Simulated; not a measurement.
Trial structures of AlCl2F: starts and ends

The calculation used DFT PBE, scalar-relativistic, plane waves, PAW. All cells share a 420 eV cutoff and Γ-centred k meshes spaced at most about 0.3 Å⁻¹ (about 0.25 or finer for metals, 2π included). No spin polarisation in the final relaxations.

Each guess was relaxed in cell and atoms at zero pressure, within the symmetry of its start. Temperature and zero-point effects are left out. Coordination counts Cl or F atoms around Al (for each partner element, those within 1.25 times its shortest distance or 1.15 times the sum of covalent radii, where it is the nearest in units of that sum or under 1.3; a plus sign parts groups by distance over the sum of covalent radii; the shortest distance is added where it exceeds 1.18 times the sum of covalent radii).

```csv
guess,made from,start group,V start (Å³/atom),end group,V end (Å³/atom),coordination at the end,gap on mesh (eV),E over the lowest end (meV/atom)
1,LiCrS2 type,P-3m1,18.8,P-3m1,16.3,Al 2+6,1.52,408
2,MnAlPd2 type,P4/mmm,21.6,?,?,?,?,?
3,NaLaSe2 type,P4/mmm,22.1,P4/mmm,19.4,Al 2,0,1413
4,TaO2F type,P4/mmm,28.2,P4/mmm,20.0,Al 6,1.72,0
5,random cell,P6/mmm,25.8,P6/mmm,20.6,Al 2,0,1279
```

Guess 2 as it starts:

```cif
data_structure
_symmetry_space_group_name_H-M 'P4/mmm'
_symmetry_Int_Tables_number 123
_cell_length_a 3.3252
_cell_length_b 3.3252
_cell_length_c 7.8174
_cell_angle_alpha 90.000
_cell_angle_beta 90.000
_cell_angle_gamma 90.000
_cell_volume 86.44
loop_
_atom_site_label
_atom_site_type_symbol
_atom_site_symmetry_multiplicity
_atom_site_Wyckoff_symbol
_atom_site_fract_x
_atom_site_fract_y
_atom_site_fract_z
_atom_site_occupancy
Al1 Al 1 b 0.00000 0.00000 0.50000 1
Cl1 Cl 2 h 0.50000 0.50000 0.23391 1
F1 F 1 a 0.00000 0.00000 0.00000 1
```

Task: Predict the end of this guess and its energy over the lowest end.

Result: It ends in space group P4/mmm (No. 123), with a = 3.153 Å, c = 6.052 Å, 15.0 Å³/atom and no gap. It lies 1.40 eV/atom over the lowest end, above guess 5 and below guess 3. Counting Cl or F atoms around Al, this end has Al 8 from 2.6 Å and the lowest (guess 4) has Al 6.

```yaml
crystal:
  lattice:
    - [3.15294, 0.00000, 0.00000]
    - [0.00000, 3.15294, 0.00000]
    - [0.00000, 0.00000, 6.05232]
  atoms:
    - { symbol: Al, position: [0.00000, 0.00000, 0.50000] }
    - { symbol: Cl, position: [0.50000, 0.50000, 0.26496] }
    - { symbol: Cl, position: [0.50000, 0.50000, 0.73504] }
    - { symbol: F, position: [0.00000, 0.00000, 0.00000] }
```

Energies over the elements count from the elements' standard structures at the same level (Cl₂, F₂ as molecules), with no fitted energy shifts.

Task: Is the lowest end bound against the elements?

Result: Yes: its formation energy is −1.995 eV/atom. A negative formation energy is needed for stability but isn't enough: competing phases decide.

Weakly bound directions are ill-defined at this level, which has no dispersion term (P6/mmm, P4/mmm at 19.4 Å³/atom), and this can change margins and order among such cells. Kohn–Sham gaps at this level usually fall short of measured ones. A magnetic state wasn't ruled out in cells without spin, among them P4/mmm at 15.0 Å³/atom, P4/mmm at 19.4 Å³/atom. Cells relaxed within their symmetry can be saddle points. A lower structure may well exist outside this small set. Some structure types and database cells were kept out of the candidates from the start, so a known form may be missing.

Time and hardware: 5 of the runs behind this (PBE cell relaxation; inputs of 4 atoms) took 2.1 to 22 s of wall time each (median 16 s), on one thread of AMD EPYC 9R45 (Zen 5). Launch command: `dft run input.yaml --threads 1 --pin off --max-ram 2560MiB --backend cpu --events-out ev --progress --plain --runs-dir out`. The hosts were shared with other jobs. The program was a development build.
